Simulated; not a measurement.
Structure relaxation of Cu₂Te₃

The calculation used DFT PBE, scalar-relativistic, plane waves, PAW. Cutoff 420 eV, Γ-centred k mesh, Gaussian smearing, no spin polarisation in the final step.

Cu₂Te₃ was placed on the sites of a reported Mg3P2 cell (Pn-3m, No. 224), with Cu in place of P, Te in place of Mg, at a guessed volume.

```xyz
10
Lattice="6.5815 0.0000 0.0000 0.0000 6.5815 0.0000 0.0000 0.0000 6.5815" Properties=species:S:1:pos:R:3 pbc="T T T"
Cu    1.6454    1.6454    1.6454
Cu    1.6454    4.9361    4.9361
Cu    4.9361    4.9361    1.6454
Cu    4.9361    1.6454    4.9361
Te    0.0000    3.2907    3.2907
Te    0.0000    3.2907    0.0000
Te    3.2907    0.0000    3.2907
Te    0.0000    0.0000    3.2907
Te    3.2907    0.0000    0.0000
Te    3.2907    3.2907    0.0000
```

Cell and atoms relax at zero pressure; the relaxation can't lower the symmetry of the start.

Energies over the elements count from the elements' standard structures at the same level, with no empirical corrections.

(1) Describe the relaxed structure.

(2) What are its volume, energy, density and gap?

Results:

(1) It keeps Pn-3m (No. 224). Conventional cell: a = 6.477 Å. Around Cu lie 6 Te at 2.80 Å; around Te lie 4 Cu at 2.80 Å and 4 Te at 3.24 Å.

```xyz
10
Lattice="6.4770 0.0000 0.0000 0.0000 6.4770 0.0000 0.0000 0.0000 6.4770" Properties=species:S:1:pos:R:3 pbc="T T T"
Cu    1.6192    1.6192    1.6192
Cu    1.6192    4.8577    4.8577
Cu    4.8577    4.8577    1.6192
Cu    4.8577    1.6192    4.8577
Te    0.0000    3.2385    3.2385
Te    0.0000    3.2385    0.0000
Te    3.2385    0.0000    3.2385
Te    0.0000    0.0000    3.2385
Te    3.2385    0.0000    0.0000
Te    3.2385    3.2385    0.0000
```

(2) The volume per atom is 27.17 Å³. The density is 6.23 g/cm³ and the energy over the elements is 0.16 eV/atom. The gap on the 6×6×6 mesh is 0 eV (a metal).

The final run used a 6×6×6 mesh on its 10-atom cell and 0.10 eV smearing. The k mesh leaves about 4 meV/atom of noise in metals. Spin–orbit coupling is left out. Symmetry constrained the relaxation, so the result can be a saddle point. The steps took about 6 core-minutes in all.